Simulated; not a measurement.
Input

```yaml
crystal:
  lattice:
    - [-2.4920314326, 2.1389352267, 1.3169647336]
    - [2.1389352267, -2.4920314326, 1.3169647336]
    - [2.854743929, 2.854743929, -1.9636610814]
  atoms:
    - { symbol: Ir, position: [0.977477849, 0.022522151, 1.0] }
    - { symbol: Ir, position: [0.772522151, 0.227477849, 0.5] }
hamiltonian:
  xc: pbe
  pseudopotentials:
    kind: paw_fr
    paw:
      Ir: "pseudopotentials/Ir.paw"
basis:
  ecutwfc: 420
  fft_grid_basis: typed
kpoints:
  mp_grid: { grid: [15, 15, 9], shift: [0, 0, 0] }
magnetization:
  noncollinear: true
  spin_orbit: true
scf:
  occupations: { method: fermi_dirac, width: 0.1 }
```

and its output:

```
Engine: dft, x86_64-unknown-linux-gnu
Pseudopotentials: kind: paw_fr
Pseudopotential: Ir, paw_fr, valence charge 17, recommended cutoff 420 eV (normal) 
Functional definition: PBE
  parameter kappa = 0.804
  parameter beta = 0.06672455060314922
  exchange = pbe_x(kappa = kappa, mu = beta*pi^2/3)
  correlation = pbe_c(beta = beta)
non-collinear run that drives no moment, with spin-orbit: no starting moment large enough to seed its density (crystal.atoms[].spin), no starting occupations that ask for one, no magnetisation constraint and no magnetic field, so the semilocal B_xc is pinned to zero
Crystal: 2 atoms, lattice volume = 31.610 Å³
Basis set: ecut = 420 eV, 631 PW (Γ)
Bands: 42, of which v1, the nominal top of the filled ones, is band 34 counted from 1 (33 counted from 0)
Symmetry: 4 space group operations + 4 with time reversal
Magnetic group: BNS 15.86 (UNI 93), of the structure as read, at distance tolerance 3.2e-5 Å
k-points: 544 of 2025
Projection manifold: j_resolved (fully-relativistic pseudo-atomic orbitals)
Non-local potential: Ir, projectors of the file, l = 0: 3, l = 1: 4, l = 2: 4, l = 3: 2
PAW form: soft (Blöchl's): semilocal exchange-correlation on the pseudo side does not see the compensation charge
PAW one-centre angular grid: Ir, 590 points (default); XC on 64 Gauss nodes
Initial density: superposition of atomic densities (chi_scale 0.1, normalization cell)
Initial wavefunctions: pseudopotential atomic-orbital guess
Functional: x = pbe(κ = 0.804, μ = 0.2195149727645171), c = pbe(β = 0.06672455060314922)
SCF iter   1: F=—  HF=-23933.640350 eV  |F-HF|=—  |Δ(HF+E_count)|=         —  Δρ=3.87e-2  dr2=3.03e-1  dr2_m=0.00e0 (ungated)  ethr=3.10e-3  |M|=0.00e0 ∫|m|=0.00e0 μB  |m|>n=0.0e0 m-floor=0.0e0 τ_xc=0.0e0  β_m=0.30  ⟨swp⟩=6.8  Hψ=50127  notcnv=0  defer=10
spin=Noncollinear: Kerker preconditioning applied to the charge; magnetization (m_x, m_y, m_z) channels mix plain (no charge-response kernel on spin).
SCF iter   2: F=—  HF=-23933.594507 eV  |F-HF|=—  |Δ(HF+E_count)|=   4.58e-2  Δρ=2.85e-2  dr2=1.64e-1  dr2_m=0.00e0 (ungated)  ethr=8.92e-4  |M|=0.00e0 ∫|m|=0.00e0 μB  |m|>n=0.0e0 m-floor=0.0e0 τ_xc=0.0e0  β_m=0.65  ⟨swp⟩=2.0  Hψ=14443  notcnv=0  defer=68
SCF iter   3: F=—  HF=-23933.552460 eV  |F-HF|=—  |Δ(HF+E_count)|=   4.20e-2  Δρ=4.43e-3  dr2=5.45e-3  dr2_m=0.00e0 (ungated)  ethr=4.83e-4  |M|=0.00e0 ∫|m|=0.00e0 μB  |m|>n=0.0e0 m-floor=0.0e0 τ_xc=0.0e0  β_m=0.82  ⟨swp⟩=2.3  Hψ=19413  notcnv=0  defer=68
SCF iter   4: F=—  HF=-23933.551449 eV  |F-HF|=—  |Δ(HF+E_count)|=   1.01e-3  Δρ=2.12e-3  dr2=1.22e-3  dr2_m=0.00e0 (ungated)  ethr=1.60e-5  |M|=0.00e0 ∫|m|=0.00e0 μB  |m|>n=0.0e0 m-floor=0.0e0 τ_xc=0.0e0  β_m=0.81  ⟨swp⟩=2.0  Hψ=19555  notcnv=0  defer=68
SCF iter   5: F=—  HF=-23933.551175 eV  |F-HF|=—  |Δ(HF+E_count)|=   2.75e-4  Δρ=7.43e-4  dr2=1.60e-4  dr2_m=0.00e0 (ungated)  ethr=3.59e-6  |M|=0.00e0 ∫|m|=0.00e0 μB  |m|>n=0.0e0 m-floor=0.0e0 τ_xc=0.0e0  β_m=0.90  ⟨swp⟩=2.3  Hψ=16343  notcnv=0  defer=68
SCF iter   6: F=—  HF=-23933.551129 eV  |F-HF|=—  |Δ(HF+E_count)|=   4.53e-5  Δρ=8.11e-5  dr2=2.26e-6  dr2_m=0.00e0 (ungated)  ethr=4.70e-7  |M|=0.00e0 ∫|m|=0.00e0 μB  |m|>n=0.0e0 m-floor=0.0e0 τ_xc=0.0e0  β_m=0.95  ⟨swp⟩=2.0  Hψ=16015  notcnv=0  defer=68
SCF iter   7: F=—  HF=-23933.551128 eV  |F-HF|=—  |Δ(HF+E_count)|=   1.30e-6  Δρ=1.35e-5  dr2=5.42e-8  dr2_m=0.00e0 (ungated)  ethr=2.94e-10  |M|=0.00e0 ∫|m|=0.00e0 μB  |m|>n=0.0e0 m-floor=0.0e0 τ_xc=0.0e0  β_m=0.98  ⟨swp⟩=2.0  Hψ=35289  notcnv=0
SCF iter   8: F=-23933.551128 eV  HF=-23933.551128 eV  |F-HF|=2.07e-10  |Δ(HF+E_count)|=   4.59e-9  Δρ=1.65e-6  dr2=4.79e-10  dr2_m=0.00e0 (ungated)  ethr=1.59e-10  |M|=0.00e0 ∫|m|=0.00e0 μB  |m|>n=0.0e0 m-floor=0.0e0 τ_xc=0.0e0  ⟨swp⟩=1.0  Hψ=29792  notcnv=0
SCF 1 converged in 8 iterations: F = -23933.551128 eV  dr2 = 4.79e-10
SCF converged after 8 iterations
Magnetization: |M| = 0.0000 μB,  M = (+0.0000, +0.0000, +0.0000) μB
Absolute magnetization: 0.0000 μB (∫|m|)
  site 0: m = (+0.0000, +0.0000, +0.0000) μB, |m| = 0.0000 μB  (R = 1.08 Å)
  site 1: m = (+0.0000, +0.0000, +0.0000) μB, |m| = 0.0000 μB  (R = 1.08 Å)
Free energy (F): -23933.551128 eV
Harris-Foulkes:  -23933.551128 eV  (|F-HF|=2.07e-10)
Internal energy: -23933.483282 eV  (E = F + TS)
E sigma→0 (E₀):  -23933.517205 eV
Entropy (-TS):   -0.067846 eV (-33.923 meV/atom)
Fermi energy:    22.233863 eV
--- Per-component energies (eV) ---
  E_band       = -275.722385
  E_kinetic    = 1242.032830
  E_local      = -2491.579768  (includes V_loc(G=0)·N_el)
  E_nonlocal   = 130.525007
  E_hartree    = 949.827643
  E_xc         = -533.972613
  E_vxc        = -597.773050  (∫ρ·V_xc dr)
  E_paw        = -18497.970695  (= ΣΔE_a)
  E_vpaw       = -458.582574  (= ΣTr[D̂ρ^β])
  E_aug_tail   = 0.000137  (compensation charges beyond the density's cutoff)
  E_ewald      = -4732.345823
  E_smearing   = -0.067846  (= −TS)
  E_closure    = 0.000000  (closes the sum)
  Σ components = -23933.551128   (vs F -23933.551128, Δ=0.00e0)
```

Launched by

```sh
dft run input.yaml --threads 1 --pin off --max-ram 3584MiB --backend cpu --events-out ev --progress --plain --runs-dir out
```

On 1 thread of Intel(R) Xeon(R) Platinum 8259CL CPU @ 2.50GHz (Skylake/Cascade Lake) (shared host) this took about 140 s of wall time and 130 s of CPU time.
